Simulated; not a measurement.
Method: DFT PBE, scalar-relativistic, plane waves, PAW. Cutoff 420 eV, Γ-centred meshes of about 0.25 Å⁻¹ or finer for metals and 0.3 Å⁻¹ for insulators (2π included), Gaussian smearing. No spin polarisation.

Temperature and zero-point effects are left out.

Compare these two cells of Cd4SeS3, each relaxed at this level.

A.

Space group P-4m2 (No. 115). a = 4.240 Å, b = 4.240 Å, c = 11.977 Å, α = 90.00°, β = 90.00°, γ = 90.00°
| atom | site | symmetry | x | y | z |
| --- | --- | --- | --- | --- | --- |
| Cd | 2g | 2mm. | 0.5000 | 0.0000 | 0.8656 |
| Cd | 2g | 2mm. | 0.5000 | 0.0000 | 0.3783 |
| Se | 1a | -4m2 | 0.0000 | 0.0000 | 0.0000 |
| S | 2f | 2mm. | 0.5000 | 0.5000 | 0.7435 |
| S | 1d | -4m2 | 0.0000 | 0.0000 | 0.5000 |

B.

Space group P-43m (No. 215). a = 5.993 Å, b = 5.993 Å, c = 5.993 Å, α = 90.00°, β = 90.00°, γ = 90.00°
```json
{"atom": "Cd", "site": "4e", "symmetry": ".3m", "x": "0.7441", "y": "0.7441", "z": "0.2559"}
{"atom": "Se", "site": "1a", "symmetry": "-43m", "x": "0.0000", "y": "0.0000", "z": "0.0000"}
{"atom": "S", "site": "3c", "symmetry": "-42.m", "x": "0.5000", "y": "0.0000", "z": "0.5000"}
```

Problem. Which placement of the atoms is lower in energy, and by how much?

Solution. They are level within the accuracy (under 1 meV/atom apart). The two share one framework of sites and differ in which element sits where. A has Se and S ordered on zinc blende sites, space group P-4m2 (No. 115), 26.9 Å³/atom and a gap of 0.84 eV on its mesh; B has Se and S ordered on zinc blende sites, space group P-43m (No. 215), 26.9 Å³/atom and a gap of 0.87 eV. Counting S or Se atoms around Cd (for each partner element, those within 1.25 times its shortest distance or 1.15 times the sum of covalent radii, where it is the nearest in units of that sum or under 1.3), A and B both have Cd 4. In A, Cd on its first site has 2 S at 2.58 Å and 2 Se at 2.66 Å; around Se lie 4 Cd at 2.66 Å; S on a site of symmetry 2mm is surrounded by 4 Cd at 2.57–2.58 Å; 2 more sites not described. In B, Cd has 3 S at 2.58 Å and 1 Se at 2.66 Å; Se is surrounded by 4 Cd at 2.66 Å; around S lie 4 Cd at 2.58 Å. Both come from trial cells of a structure search.

Kohn–Sham gaps at this level usually fall short of measured ones. With atoms moved at random, A came back. B had no clear such test and can be a saddle point.

Time and hardware: of two of the runs behind this (PBE cell relaxation; inputs of 8 atoms), the shorter took 50 s of wall time and the longer 79 s, on one thread of Intel Xeon 6975P-C (Granite Rapids). Launch command: `dft run input.yaml --threads 1 --pin off --max-ram 2560MiB --backend cpu --events-out ev --progress --plain --runs-dir out`. The hosts were shared, so the times are rough. The program was a development build.
